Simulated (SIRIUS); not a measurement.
# Ta2Rh in SIRIUS: the effect of functional

The system is Ta2Rh.

```
Ta Rh
1.0
     4.03333    0.00000    0.00000
     0.00000    4.03333    0.00000
     0.00000    0.00000    2.65698
Ta Rh
2 1
Direct
  0.00000 0.50000 0.50000
  0.50000 0.00000 0.50000
  0.00000 0.00000 0.00000
```

The cell was built by a generator and needn't be a form met in nature.

Alike in all runs:

- Program: SIRIUS 7.10.0
- Task: single point
- Potentials or basis: PseudoDojo 0.4.1 PBE standard (scalar relativistic)
- Cutoff: 1202 eV
- Density cutoff: 4809 eV
- k mesh: 4 × 4 × 5
- Occupations: fermi-dirac, width 0.05 eV
- Spin: no spin polarisation

| functional | pressure (GPa) |
| --- | --- |
| LDA | ? |
| PBE | 106.0 |
| PBEsol | 96.3 |
| RPBE | 110.3 |
| revPBE | 109.1 |
| BLYP | 117.1 |
| PW91 | 106.1 |
| AM05 | 94.5 |
| B86bPBE | 107.8 |
| B97-D | 102.9 |
| mPWLYP | 117.0 |

Task: What does the run with functional LDA give?

Result: Pressure 89.9 GPa.

Caveats: all runs use coarse meshes; the pressure on the cell as given is tens of GPa; the potentials were made for another functional, which shifts forces and pressure (some runs).

Time and hardware: 11 timed runs behind this (inputs of 3 atoms) needed 58 to 62 s of wall time each (median 60 s), on one thread of Arm Neoverse V2. For example: B86bPBE single point, 58 s; LDA single point, 60 s; AM05 single point, 61 s; revPBE single point, 62 s. Each time covers all that its run computed. The hosts were shared with other jobs.
